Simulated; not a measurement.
# What DFT gives for CuBHC4N4

```yaml
crystal:
  lattice:
    - [5.79066, 0.06383, 0.01631]
    - [0.06383, 5.71464, 0.15375]
    - [0.01631, 0.15375, 5.74153]
  atoms:
    - { symbol: Cu, position: [0.49513, 0.50671, 0.49657] }
    - { symbol: B, position: [0.01027, 0.99315, 0.01004] }
    - { symbol: C, position: [0.81284, 0.16833, 0.17189] }
    - { symbol: C, position: [0.17442, 0.16924, 0.83076] }
    - { symbol: C, position: [0.16065, 0.82869, 0.18178] }
    - { symbol: C, position: [0.83014, 0.82654, 0.82544] }
    - { symbol: N, position: [0.71926, 0.28944, 0.28241] }
    - { symbol: N, position: [0.29216, 0.28305, 0.70052] }
    - { symbol: N, position: [0.29676, 0.72016, 0.29857] }
    - { symbol: N, position: [0.70718, 0.71248, 0.69966] }
    - { symbol: H, position: [0.01891, 0.00425, 0.49487] }
```

Level: PBE, with U_eff = 2.92 eV on Cu d (all-electron-ortho-atomic projectors), collinear spin; 420 eV; 3×3×3 (shifted by 0, 0.5, 0.5 steps) mesh; gaussian occupations (width 0.0701 eV); the program, fixed geometry. The cell carries a charge of -1 e on a uniform background.

The state carries no moments; the state need not be the lowest.

(1) Where is the largest force?

(2) What is the band gap?

(3) Which orbitals make up the band edges?

(4) Give the Bader charges.

Origin: a cell with a point defect, so it need not be a known compound. Caveats: the input typed no starting moments; an odd or shifted mesh can miss the band edges, so this level's true gap may be smaller; atoms or cell far from equilibrium; charged cell with a uniform background.

Answers

(1) The largest is on C3: 11.51 eV/Å, components (6.60, -7.05, -6.27). It makes 174° with the line to a nearest neighbour, N7 at 1.10 Å, pointing away from it.

(2) The gap on the k mesh is 0.29 eV; the mesh may miss the band edges, so the true gap of this level can be smaller.

(3) Within 0.7 eV of the edges, the states project mainly on H s (66 %) and N p (22 %) below the gap and on N p (37 %) and C p (34 %) above it.

(4) Bader charges in e: Cu +0.76, B +1.87, H -0.45, C +0.37 to +0.72, N -1.43 to -1.19. In the mean B gives up most and N takes most.

Time and hardware: the run behind this (11 atoms in its input) took 91 s (wall time) on 2 threads of Intel Xeon 6975P-C (Granite Rapids). Launch command: `dft run input.yaml --threads 2 --pin off --max-ram 5120MiB --backend cpu --events-out ev --progress --plain --runs-dir out`. The host was shared, so the time is rough. The program was a development build.
